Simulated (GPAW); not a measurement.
Crystal: CuO.

```xyz
4
Lattice="3.1795 0.0000 0.0000 -1.5898 2.7536 0.0000 0.0000 0.0000 4.4315" Properties=species:S:1:pos:R:3 pbc="T T T"
Cu    0.0000    0.0000    0.0000
Cu    0.0000    0.0000    2.2157
O     0.0000    1.8357    1.1079
O     1.5898    0.9179    3.3236
```

Measurements of this composition are mostly on another form, of space group No. 15.

Base run:

* Program: GPAW 26.7.0
* Functional: PBEsol
* Potentials or basis: PAW data sets generated in the run's folder for this functional
* Cutoff: 800 eV
* Basis: pw
* k mesh: 7 × 7 × 5
* Occupations: fermi-dirac, width 0.05 eV
* Spin: no spin polarisation

Its results: pressure -0.9 GPa.

Problem. The run is repeated on the same cell with these changes: hubbard terms from none to Cu d U = 1 eV. What comes out?

Solution. Pressure -1.4 GPa.

Caveats: with this Cu data set, volumes or pressures lay over 1.5 % or 2 GPa off other programs in two to four cells of ten; the run has no spin polarisation; U without spin polarisation on a metal has little footing (some runs).

Wall time of the runs with 4 atoms in the input: PBEsol band structure, 2.4 min; PBEsol+U band structure, 2.4 min. They ran on one thread of Arm Neoverse V1. The times give a sense of scale, and aren't a controlled comparison. The hosts were shared, so the times are rough.
